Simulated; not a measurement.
# Cu2S from its elements: all-electron against pseudopotential results

```
Cu S
1.0
     0.00000    2.78870    2.78870
     2.78870    0.00000    2.78870
     2.78870    2.78870    0.00000
Cu S
2 1
Direct
  0.75000 0.75000 0.75000
  0.25000 0.25000 0.25000
  0.00000 0.00000 0.00000
```

The cell comes from a relaxation on PAW files under the same functional, begun from a database entry that needn't be the ground state.

Level of theory: DFT with PBE, scalar-relativistic, in the program; a Γ-centred 11×11×11 k mesh, Fermi–Dirac smearing of 0.05 eV, no spin polarisation. LAPW: all electrons, basis error target 0.5 meV/atom; PAW: frozen-core files, cutoff 420 eV; crystal datasets: all electrons, by PAW datasets that the program makes for each cell.

The elements are taken as Cu fcc, S S6 rings, each relaxed on PAW files under the same functional and computed by the same method as the compound; zero-point and thermal terms are left out. PBE lacks dispersion, which leaves layered or molecular solids underbound, be they references or the compound itself. S6 rings stand in for α-S8.

**Question.** What is the formation energy by LAPW, and how far do the other methods lie from it?

**Answer.** -0.062 eV/atom; PAW -1.3 meV/atom; crystal datasets 0.0 meV/atom. The compound is bound against these elements; other compounds of the system weren't compared.

**Question.** Give the LAPW value for one formula unit in kJ/mol.

**Answer.** -0.062 eV/atom × 3 atoms × 96.485 kJ/(mol·eV) = -17.9 kJ/mol, at zero temperature and without zero-point motion.

Time and hardware: 3 timed runs behind this (inputs of 3 atoms) took 3 to 24 s of wall time each, on one thread of Intel Xeon Platinum 8488C (Sapphire Rapids). Launch command: `dft run input.yaml --threads 1 --pin off --max-ram 3072MiB --backend cpu --events-out ev --progress --plain --runs-dir out`. The hosts were shared with other jobs. The program was a development build.
